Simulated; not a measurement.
Formation energy of EuFe2As2, relaxed from a ThCr2Si2-type start to space group Fmmm (read at 0.02 Å)

Computed with an electronic-structure code (plane waves, PAW, 420 eV cutoff): PBE, scalar-relativistic, collinear spin, 10×10×5 k-mesh, Gaussian smearing of 0.05 eV. The datasets are the program's generated set soft_2.

The compound is reported in the structure type of the start; the magnetic order of the run lowers its symmetry slightly.

It takes space group Fmm2 (No. 42, orthorhombic). The conventional cell has a = 5.500 Å, b = 11.603 Å, c = 5.597 Å, α = 90.00°, β = 90.00°, γ = 90.00°. Eu (site symmetry mm2) has 8 As at 3.18 to 3.23 Å and 8 Fe at 3.50 Å as nearest neighbours. Around Fe (site symmetry 2) lie 4 As at 2.35 Å. As (site symmetry m) is surrounded by 4 Fe at 2.35 Å. (Neighbours are counted to 15 % beyond the shortest distance.)

The elements were computed in their standard states with the same datasets, cutoff and functional. The compound's run is antiferromagnetic, with site spin moments Eu 6.72, -6.72; Fe 1.65, -1.65 μB. Total energies depend on the potentials used, so only differences within one code and one set of settings carry meaning.

Energy of the relaxed cell (10 atoms, smearing extrapolated to zero): -54885.335 eV. Elements, in eV/atom: Eu -8766.469, Fe -4480.485, As -4856.136.

What is the formation energy?

[-54885.335 − (2 × -8766.469 + 4 × -4480.485 + 4 × -4856.136)] / 10 = -0.59 eV/atom, or -57 kJ per mole of atoms.

The value is for 0 K, without zero-point energy. A negative value shows stability against the elements alone, not against other compounds or structures.

Without a U the 4f levels of Eu lie too near the Fermi level, so their share of the states there, and what hangs on it, is overstated. Scalar-relativistic only: spin–orbit splittings of the heavy atoms' levels are missing. The run wasn't fully tested for a lower electronic state. Site moments are of spin, integrated over atomic spheres.

Run time: the run behind this (10 atoms in its input, 3 SCF iterations) took 6.3 min of wall time on 4 threads of AMD EPYC 9R45 (Zen 5), with a peak memory of 5 GiB. Command: `dft run input.yaml --threads 4 --pin off --max-ram 7168MiB --backend cpu --events-out ev --progress --plain --runs-dir out`. The host was shared, so the time is rough. The program was a development build.
